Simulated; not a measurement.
**MgO: a single-point run**

Wanted: a converged single-point run for MgO, and a check of what comes out. The structure is shown as the input types it. The cell is built on a prototype (CsCl type) and needn't be the phase found in nature.

Program: an electronic-structure code. Level of theory: density functional or hybrid calculation with the settings of its input, plane waves (as first typed). These are calculated values, not measurements.

1 further run of the same task is left out (it didn't finish).

## (1) The structure to begin with

Symmetry: Pm-3m, No. 221, cubic system. Conventional cell: a = 2.623 Å, b = 2.623 Å, c = 2.623 Å, α = 90.00°, β = 90.00°, γ = 90.00°. Around Mg (site symmetry m-3m) lie 8 O at 2.27 Å. Around O (site symmetry m-3m) lie 8 Mg at 2.27 Å.

Coordinates:

```cif
data_structure
_symmetry_space_group_name_H-M 'P 1'
_symmetry_Int_Tables_number 1
_cell_length_a 2.6233
_cell_length_b 2.6233
_cell_length_c 2.6233
_cell_angle_alpha 90.000
_cell_angle_beta 90.000
_cell_angle_gamma 90.000
_cell_volume 18.05
loop_
_atom_site_label
_atom_site_type_symbol
_atom_site_fract_x
_atom_site_fract_y
_atom_site_fract_z
_atom_site_occupancy
Mg1 Mg 0.00000 0.00000 0.00000 1
O1 O 0.50000 0.50000 0.50000 1
```

## (2) The run

Contents of input.yaml:

```yaml
crystal:
  lattice:
    - [2.6233491285, 0.0, 0.0]
    - [0.0, 2.6233491285, 0.0]
    - [0.0, 0.0, 2.6233491285]
  atoms:
    - { symbol: Mg, position: [0.0, 0.0, 0.0] }
    - { symbol: O, position: [0.5, 0.5, 0.5] }
kpoints:
  mp_grid: { grid: [6, 6, 6] }
hamiltonian:
  xc: pbe
scf:
  occupations: { method: fixed }
  n_extra_bands: 4
  max_iter: 65
output:
  forces: true
  stress: true
  eigenvalues: true
basis:
  ecutrho_ratio: 1
```

Started as:

```bash
> dft run input.yaml --threads 4 --pin off --max-ram 3686MiB --backend cpu --events-out ev --progress --plain --runs-dir out
```

Q: Will this input give a usable result? If not, why, and what should change?

This run ends as converged, with warnings (cutoff below recommended). Its log warns: «basis.ecutrho_ratio = 1 (ecutrho = 420 eV) is below the records' recommended 1680 eV»

In the input, basis.ecutrho_ratio is 1. The density cutoff must be at least four times the energy cutoff of the waves.

To check: delete basis.ecutrho_ratio (the default then holds).

Of two timed runs behind this (inputs of 2 atoms), the shorter took 0.51 s of wall time and the longer 0.53 s, on 4 threads of Arm Neoverse N1. For example: PBE single point, 0.53 s. The hosts were shared, and the program was a development build.
